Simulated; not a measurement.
**How far is PAW off for SbAs?**

```
Sb As
1.0
     3.87045    0.00000    0.00000
    -1.93523    3.35191    0.00000
     0.00000    0.00000    3.76094
Sb As
1 1
Direct
  0.00000 0.00000 0.00000
  0.33333 0.66667 0.50000
```

Atom numbers follow the list: Sb1, As2.

The structure comes from a relaxation in the same program, started in the WC type. Whether it is a known phase or the ground state wasn't checked. The listed cell was then made from it by scaling, straining or moving an atom.

Spin–orbit coupling is left out, though it moves levels of the heavy atoms by tenths of an eV or more.

Methods: DFT, PBE, PAW with the program's default frozen-core files, scalar-relativistic; DFT, PBE, all-electron LAPW, scalar-relativistic.

For PAW: a Γ-centred 13×13×12 k mesh, Fermi–Dirac smearing of 0.03 eV, cutoff 420 eV, no spin polarisation. LAPW targets a basis error of 0.5 meV/atom. The runs share mesh, smearing and spin set-up. Plane-wave (PAW) pressures include the program's estimate of the Pulay term.

Stress and pressure are positive in compression.

The change that made this cell: volume scaled by 0.97.

| quantity | PAW | LAPW |
| --- | --- | --- |
| pressure (GPa) | 2.14 | 2.15 |
| stress xx (GPa) | 1.89 | 1.89 |
| stress zz (GPa) | 2.65 | 2.66 |

PAW's pressure differs from the LAPW value by about 0.01 GPa or less.

Of two timed runs behind this (inputs of 2 atoms), the shorter needed 32 s of wall time and the longer 1.9 min, on one thread of Arm Neoverse N1. Launch command: `dft run input.yaml --threads 1 --pin off --max-ram 2048MiB --backend cpu --events-out ev --progress --plain --runs-dir out`. The hosts were shared with other jobs. The program was a development build.
